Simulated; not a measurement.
Ribbons are cut from the relaxed GaN monolayer (P-6m2, bond 1.84 Å, gap on the mesh 2.33 eV); N counts dimer lines (armchair) or zigzag chains, and the edge energy is per length, the mean of both edges over the sheet.

Computed with DFT PBEsol, scalar-relativistic, plane waves, PAW.

Plane waves to 420 eV, a k mesh through Γ of 1×1×17 on the computed 8-atom cell and Gaussian smearing (0.05 eV); collinear spin from starting moments 1 0 0 1 1 0 0 1 μB.

Start (zigzag, N = 4, edge spins started parallel):

```
CELL_PARAMETERS angstrom
18.20000 0.00000 0.00000
0.00000 9.30000 0.00000
0.00000 0.00000 3.18254
ATOMIC_POSITIONS crystal
Ga 0.29808 0.50000 0.50000
Ga 0.44952 0.50000 0.00000
Ga 0.60096 0.50000 0.50000
Ga 0.75240 0.50000 0.00000
N 0.24760 0.50000 0.00000
N 0.39904 0.50000 0.50000
N 0.55048 0.50000 0.00000
N 0.70192 0.50000 0.50000
```

Task: What does the relaxation give?

Result: The free energy falls by 10 meV/atom.

- edge energy (eV/Å): 0.664
- period (Å): 3.224
- gap on the mesh (eV): 0
- size of the moment (μB per cell): 1.58

Relaxed structure:
```
Ga N
1.0
    18.20000    0.00000    0.00000
     0.00000    9.30000    0.00000
     0.00000    0.00000    3.22363
Ga N
4 4
Direct
  0.29682 0.50000 0.50000
  0.44797 0.50000 0.00000
  0.59846 0.50000 0.50000
  0.75119 0.50000 0.00000
  0.25330 0.50000 0.00000
  0.40033 0.50000 0.50000
  0.55038 0.50000 0.00000
  0.70154 0.50000 0.50000
```

It took 2.5 min on 4 threads of Intel(R) Xeon(R) Platinum 8259CL CPU @ 2.50GHz (Skylake/Cascade Lake), with other jobs on the host, peak memory 1.2 GiB.